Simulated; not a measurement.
Orderings of Na₄ICl₃ on the rock salt lattice

Method: DFT PBE, scalar-relativistic, plane waves, PAW. All cells share a 420 eV cutoff and Γ-centred k meshes spaced at most about 0.3 Å⁻¹ (2π included). No spin polarisation.

Temperature and zero-point effects are left out. Each row is a relaxed arrangement of I and Cl on shared sites of the rock salt type. The column n gives the unlike atoms among the 12 nearest shared sites, averaged over those sites; energies count from the lowest row.

| row | space group | source | atoms | n (of 12) | V (Å³/atom) | gap on mesh (eV) | ΔE (meV/atom) |
| --- | --- | --- | --- | --- | --- | --- | --- |
| 1 | P4/mmm (No. 123) | invented | 8 | 4.00 | 26.54 | 3.97 | 7.4 |
| 2 | Pmmm (No. 47) | invented | 8 | 5.00 | 26.25 | 3.64 | ? |
| 3 | Cmmm (No. 65) | invented | 8 | 5.00 | 26.09 | 3.50 | 0.0 |
| 4 | I4/mmm (No. 139) | invented | 8 | 6.00 | 26.38 | 4.36 | 6.6 |

The cell of row 2:

```
Na I Cl
1.0
     4.17222    0.00000    0.00000
     0.00000    5.98283    0.00000
     0.00000    0.00000    8.41354
Na I Cl
4 1 3
Direct
  0.00000 0.50000 0.50000
  0.00000 0.50000 0.00000
  0.50000 0.00000 0.77839
  0.50000 0.00000 0.22160
  0.00000 0.00000 0.50000
  0.00000 0.00000 0.00000
  0.50000 0.50000 0.76164
  0.50000 0.50000 0.23836
```

Task: Take rows 1 and 4 to fix a model with nearest pairs alone, and estimate the missing value.

Result: The slope is (6.6 − 7.4)/(6.00 − 4.00) = -0.4 meV/atom for each unlike neighbour. At n = 5.00 that gives 7.4 + (-0.4) × (5.00 − 4.00) = 7.0 meV/atom. The computed value is 0.3 meV/atom, so the model is off by +6.7. Nearest pairs aren't enough here: farther pairs and the strain of relaxing around atoms of unlike size count too.

Spin–orbit coupling, which can matter for I, is left out. Kohn–Sham gaps at this level usually fall short of measured ones. The missing spin–orbit coupling can work the other way here. The best arrangement computed on the zinc blende type lies 37 meV/atom higher than the lowest row. Only small cells were tried; in real samples the shared sites are often disordered. Some types were kept out of the candidates beforehand, so the set may lack a known form.
